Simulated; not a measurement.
Calculated 17O NMR of the central transition for Li2CO3

Cell: an entry of the Crystallography Open Database (COD), its atoms then relaxed with PBE in this cell.

```cif
data_Li2CO3
_symmetry_space_group_name_H-M 'C2/c'
_symmetry_Int_Tables_number 15
_cell_length_a 8.3900
_cell_length_b 5.0000
_cell_length_c 6.2100
_cell_angle_alpha 90.000
_cell_angle_beta 114.500
_cell_angle_gamma 90.000
loop_
_atom_site_label
_atom_site_type_symbol
_atom_site_symmetry_multiplicity
_atom_site_Wyckoff_symbol
_atom_site_fract_x
_atom_site_fract_y
_atom_site_fract_z
Li Li 8 f 0.6973 0.9483 0.8360
C C 4 e 0.5000 0.5658 0.2500
O7 O 8 f 0.1468 0.9352 0.3133
O11 O 4 e 0.5000 0.8220 0.2500
```

One atom of each set is listed; the run and its k-mesh use a cell of 12 atoms with edges of 4.88, 4.88, 6.21 Å.

Method: Kohn–Sham DFT, r2SCAN, plane waves and PAW, scalar-relativistic, 500 eV cutoff, Γ-centred 5×5×4 k-points, Fermi–Dirac smearing 0.02 eV.

17O has I = 5/2 and Q = -25.58 mb (Pyykkö 2018); at 18.8 T its Larmor frequency is ν₀ = 108.6 MHz. Only the quadrupole interaction is simulated: positions count from each site's isotropic chemical shift, and shift anisotropy, dipolar and J coupling are left out.

Problem. Give C_Q, η, the quadrupolar product P_Q = |C_Q|(1 + η²/3)^½, the second-order isotropic shift and the breadth of the pattern (static powder) for each O site.

Solution. 

```
site                                                   first shell  C_Q (MHz)     η  P_Q (MHz)  δ_QIS (ppm)  breadth (kHz)
  O7  1 C at 1.30 Å, 3 Li at 1.96–2.02 Å; also 2 Li at 3.11–3.26 Å      -8.03  0.87       8.98        -41.1           33.3
 O11            1 C at 1.28 Å, 2 Li at 1.90 Å; also 2 Li at 3.11 Å       7.66  0.98       8.80        -39.4           32.1
```

δ_QIS = −(ν_Q²/30ν₀²)[I(I+1) − 3/4](1 + η²/3) × 10⁶ ppm with ν_Q = 3|C_Q|/[2I(2I−1)]; it falls as 1/B₀² in ppm, and the breadth as 1/B₀ in kHz.

The largest force is 0.5 eV/Å, so the atoms aren't at the calculated equilibrium and relaxing them would move these values.

Cost: the run behind this (12 atoms in its input) took 28 s of wall time on one thread of Arm Neoverse V2. The command was `dft run input.yaml --threads 1 --pin off --max-ram 2560MiB --backend cpu --events-out ev --progress --plain --runs-dir out`. The host was shared with other jobs. The program was a development build.
